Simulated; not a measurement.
# LiTaO₃ under strain — ¹⁸¹Ta nuclear quadrupole resonance

Cell: a COD entry, relaxed with PBE at fixed cell and then changed (z compressed by 1 %, ions relaxed).

```
Li Ta O
1.0
     2.57665    1.48763    4.54760
    -2.57665    1.48763    4.54760
     0.00000   -2.97525    4.54760
Li Ta O
2 2 6
Direct
  0.28724 0.28724 0.28724
  0.78724 0.78724 0.78724
  0.00523 0.00523 0.00523
  0.50523 0.50523 0.50523
  0.11858 0.37443 0.73011
  0.73011 0.11858 0.37443
  0.37443 0.73011 0.11858
  0.23011 0.87443 0.61858
  0.87443 0.61858 0.23011
  0.61858 0.23011 0.87443
```

Atoms are numbered from 1 in the order listed; like atoms form one site, named after its first atom.

Level of theory: DFT, PBE, plane waves and PAW, scalar-relativistic, 420 eV cutoff, Γ-centred 7×7×7 k-points, Fermi–Dirac smearing 0.02 eV.

¹⁸¹Ta: I = 7/2, Q = 3170 mb (year-2017 value). Static lattice, zero field.

Task: The simulated lines lie at 35.4, 70.9, 106.3 MHz. What are |C_Q|, η and |V_zz| at Ta?

Result: For I = 7/2 and η = 0 the lines are |C_Q|/14 times 1, 2 and 3; η shifts the lowest up most. Here |C_Q| = 496 MHz, η = 0.00 and |V_zz| = 6.47 × 10²¹ V/m². The calculation gives V_zz positive; the lines don't show the sign. The site has 6 O at 1.92–2.07 Å.

An axis of threefold or higher order runs through Ta, so V_zz lies along it and η is zero.

Without spin–orbit coupling the gradients at and beside Ta can be off by some per cent, at some sites by more. With these PAW files V_zz is typically within 2 to 3 % of all-electron values, but misses above 10 % occur on Ta.

Timing: the run behind this (10 atoms in its input) needed 7.5 s on 4 threads of Intel Xeon 6975P-C (Granite Rapids), with a peak memory of 0.62 GiB. The command was `dft run input.yaml --threads 4 --pin off --max-ram 8192MiB --backend cpu --events-out ev --progress --plain --runs-dir out`. The host was shared, so the time is rough. The program was a development build.
